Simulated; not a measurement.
Theory: DFT PBE, scalar-relativistic, plane waves, PAW. Cutoff 420 eV, Γ-centred meshes of about 0.25 Å⁻¹ or finer for metals and 0.3 Å⁻¹ for insulators (2π included), Gaussian smearing. No spin polarisation.

All energies are static (0 K, no zero-point motion).

Two relaxed structures of Hf₅Cl₂:

A.

```xyz
7
Lattice="3.2531 0.0000 0.0000 -1.6266 2.8173 0.0000 0.0000 0.0000 17.9641" Properties=species:S:1:pos:R:3 pbc="T T T"
Hf    1.6266    0.9391    5.0598
Hf    0.0000    1.8782   12.9043
Hf    0.0000    0.0000    0.0000
Hf    1.6266    0.9391   15.3832
Hf    0.0000    1.8782    2.5809
Cl    0.0000    1.8782    6.8862
Cl    1.6266    0.9391   11.0779
```

B.

```xyz
14
Lattice="3.2939 0.0000 0.0000 -1.6469 2.8526 0.0000 0.0000 0.0000 35.2631" Properties=species:S:1:pos:R:3 pbc="T T T"
Hf    0.0000    1.9017    3.8841
Hf    0.0000    1.9017    8.8158
Hf    0.0000    0.0000    6.2926
Hf    0.0000    1.9017   13.7474
Hf    0.0000    0.0000   11.3389
Hf    1.6469    0.9509   31.3790
Hf    0.0000    0.0000   28.9705
Hf    1.6469    0.9509   21.5157
Hf    1.6469    0.9509   26.4473
Hf    0.0000    0.0000   23.9242
Cl    1.6469    0.9509    2.0881
Cl    1.6469    0.9509   15.5435
Cl    0.0000    1.9017   33.1750
Cl    0.0000    1.9017   19.7196
```

Question: Which form is favoured at zero pressure, and by what margin per atom?

Answer: B is lower, by 62 meV/atom. A has space group P-3m1 (No. 164), 23.5 Å³/atom and no gap on its mesh; B has space group P6_3/mmc (No. 194), 23.7 Å³/atom and no gap. Counting Hf atoms around Cl (those within 1.25 times the shortest such distance or 1.15 times the sum of covalent radii, 1.27 where that leaves under three), A and B both have Cl 3. Both come from trial cells of a structure search.

These runs have no spin–orbit coupling, which can matter for Hf. With atoms moved at random, A and B came back.

Cost: of two of the runs behind this (PBE cell relaxation; inputs of 7 to 14 atoms), the shorter needed 2.8 min of wall time and the longer 5.7 min, on one thread of Intel Xeon 6975P-C (Granite Rapids). Launch command: `dft run input.yaml --threads 1 --pin off --max-ram 2560MiB --backend cpu --events-out ev --progress --plain --runs-dir out`. The hosts were shared with other jobs. The program was a development build.
